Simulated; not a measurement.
All numbers below come from DFT PBE, scalar-relativistic, plane waves, PAW, and for the lanthanide a 4f-in-core norm-conserving potential. All cells share a 770 eV cutoff and Γ-centred k meshes spaced at most about 0.3 Å⁻¹ (about 0.25 or finer for metals, 2π included). No spin polarisation.

Each guess is relaxed in cell and atoms at zero pressure, on a coarse mesh first where it starts far from rest and then on a converged one. The steps can't lower the symmetry of the start, but it can rise. Energies are static (0 K, no zero-point motion).

Two unrelaxed guesses for Er2O:

A.

```
Er O
1.0
     0.00000    3.15229    3.15229
     3.15229    0.00000    3.15229
     3.15229    3.15229    0.00000
Er O
2 1
Direct
  0.75000 0.75000 0.75000
  0.25000 0.25000 0.25000
  0.50000 0.50000 0.50000
```

B.

```
Er O
1.0
     3.31676    0.00000    0.00000
     0.00000    3.31676    0.00000
     0.00000    0.00000   12.42423
Er O
4 2
Direct
  0.00000 0.50000 0.86412
  0.50000 0.00000 0.36412
  0.50000 0.00000 0.63588
  0.00000 0.50000 0.13588
  0.00000 0.00000 0.75000
  0.00000 0.00000 0.25000
```

Problem. Which guess leads to the lower structure, and by how much?

Solution. B ends lower, by 0.87 eV/atom. A: Fm-3m at 20.9 Å³/atom → Fm-3m (anti-fluorite type) at 18.1 Å³/atom; B: P4_2/mmc at 22.8 Å³/atom → P4_2/mmc at 26.2 Å³/atom. Counting O atoms around Er (those within 1.25 times the shortest such distance or 1.15 times the sum of covalent radii, 1.27 where that leaves under three), the end of A has Er 4 and the end of B has Er 2. End of A. Conventional cell: a = 6.011 Å. Er has 4 O at 2.60 Å and 6 Er at 3.01 Å; around O lie 8 Er at 2.60 Å. End of B. Conventional cell: a = 3.658 Å, c = 11.748 Å. Er is surrounded by 2 O at 2.17 Å and 9 Er at 3.50–3.66 Å; around O lie 4 Er at 2.17 Å.

Ends held by symmetry can be saddle points. Neither end is the lowest form computed: that has the anti-cadmium iodide type, space group P-3m1 (No. 164) and lies 61 meV/atom below the better end. Some types were kept out of the candidates beforehand, so the set may lack a known form.

The lanthanide is trivalent by construction, without f bands, f moments or other valences.
